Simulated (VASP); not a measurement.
Set up this calculation in VASP 6.6.1, as the native input.

| Item | Value |
| --- | --- |
| Task | single point |
| Functional | r2SCAN |
| Potentials or basis | VASP PAW PBE potentials, release 64 (Be, Se) |
| Cutoff | 520 eV |
| k mesh | 8 × 8 × 8 |
| Occupations | gaussian, width 0.01 eV |
| Spin | no spin polarisation |
| Dipole correction | no |
| Further INCAR settings | ALGO = Normal; EDIFF = 1e-06; NBANDS = 11 |

BeSe:

```
Be Se
1.0
     0.00000    2.68531    2.68531
     2.68531    0.00000    2.68531
     2.68531    2.68531    0.00000
Be Se
1 1
Direct
  0.00000 0.00000 0.00000
  0.25000 0.25000 0.25000
```

The cell was built by a generator and needn't be a form met in nature.

The cell isn't the ideal one: hydrostatic strain +4.0%.

One way to write it, as run:

POSCAR

```
BeSe
1.0
    0.0000000000      2.6853092055      2.6853092055
    2.6853092055      0.0000000000      2.6853092055
    2.6853092055      2.6853092055      0.0000000000
Be Se
1 1
Direct
    0.0000000000      0.0000000000      0.0000000000
    0.2500000000      0.2500000000      0.2500000000
```

INCAR.step1

```
PREC = Accurate ; ENCUT = 520
ISMEAR = 0 ; SIGMA = 0.01
LREAL = False ; LASPH = True
NELM = 60 ; NBANDS = 11
GGA = PE ; ALGO = Normal
EDIFF = 1E-4 ; LWAVE = True
LCHARG = False
```

INCAR.step2

```
PREC = Accurate ; ENCUT = 520
EDIFF = 1E-6 ; ISMEAR = 0
SIGMA = 0.01 ; LREAL = False
LASPH = True ; NELM = 60
ALGO = Normal ; ISIF = 2
LWAVE = False ; LCHARG = False
METAGGA = R2SCAN ; LMIXTAU = True
NBANDS = 11 ; ISTART = 1
```

KPOINTS

```
regular mesh
0
Gamma
  8 8 8
```

Potentials or basis: VASP PAW PBE potentials, release 64 (Be, Se).

The run is started by

```bash
$ cat potpaw_PBE.64/Be/POTCAR potpaw_PBE.64/Se/POTCAR > POTCAR
$ cp INCAR.step1 INCAR
$ mpirun -np 1 vasp_std > vasp.out
$ cp INCAR.step2 INCAR
$ mpirun -np 1 vasp_std > vasp.out
```

Results of the run:

```json
{
  "Pressure": "-7.4 GPa",
  "Band gap on the k mesh": "3.34 eV, indirect (least direct gap 4.15 eV)"
}
```

Caveat: the PAW data sets were made with another functional, which shifts forces and pressure a little.

Wall time 74 s on 1 thread of Intel(R) Xeon(R) Platinum 8175M CPU @ 2.50GHz (Skylake/Cascade Lake), on a shared host, peak memory 0.16 GiB.
